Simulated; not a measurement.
This Er₃O structure is the end of a relaxation. The cell was found from a structure generator's guess, not taken from experiment.

These are results of DFT PBE, scalar-relativistic, plane waves, PAW, and for the lanthanide a 4f-in-core norm-conserving potential, not measurements. Cutoff 770 eV, Γ-centred mesh, Gaussian smearing, no spin polarisation.

```
Er O
1.0
     3.16459    0.00000    0.00000
     0.00000    3.16459    0.00000
     0.00000    0.00000    8.51647
Er O
3 1
Direct
  0.00000 0.00000 0.00000
  0.50000 0.50000 0.67960
  0.50000 0.50000 0.32040
  0.00000 0.00000 0.50000
```

The zero of energy is the elements' standard structures at the same level (O₂ as a molecule); no fitted shifts are applied.

Task: What space group does it have?

Result: P4/mmm (No. 123). Conventional cell: a = 3.165 Å, c = 8.516 Å. Er on a site of symmetry 4/mmm has 4 Er at 3.16 Å and 8 Er at 3.53 Å; Er on a site of symmetry 4mm has 4 O at 2.71 Å, 5 Er at 3.06–3.16 Å and 4 Er at 3.53 Å; around O lie 8 Er at 2.71 Å and 4 O at 3.16 Å.

Task: What is its formation energy per atom?

Result: −0.82 eV/atom.

Task: Is it a metal?

Result: Yes, bands cross the Fermi level on the 14×14×6 mesh.

The last run used a 14×14×6 mesh (in the run's order of axes) for its 4-atom cell and Gaussian smearing of 0.10 eV. An odd number of valence electrons (the lanthanide is held trivalent, its 4f shell in the core) allows no gap without spin; another valence of the lanthanide, a larger cell or a magnetic state could open one. The cell is a metal run without spin; a magnetic state may lie lower. Symmetry constrained the relaxation, so the result can be a saddle point. Another cell of Er3O relaxed alike, in P6_3/mcm, lies 0.57 eV/atom lower, so this cell isn't the stable form at this level.

The lanthanide is trivalent by construction, without f bands, f moments or other valences. The reference runs of the other elements, and any phases without the lanthanide, used 420 eV, which shifts energies against them by under 10 meV/atom. The lanthanide's reference is the lowest of its hcp, dhcp and fcc cells.

Wall-clock times, where recorded: PBE single point (4 atoms), 7.5 s; PBE cell relaxation (4 runs, 4 to 8 atoms), 26 s to 4.7 min each. They ran on one thread of Arm Neoverse V1. Launch command: `dft run input.yaml --threads 1 --pin off --max-ram 2560MiB --backend cpu --events-out ev --progress --plain --runs-dir out`. The times give a sense of scale, and aren't a controlled comparison. The hosts were shared, and the program was a development build.
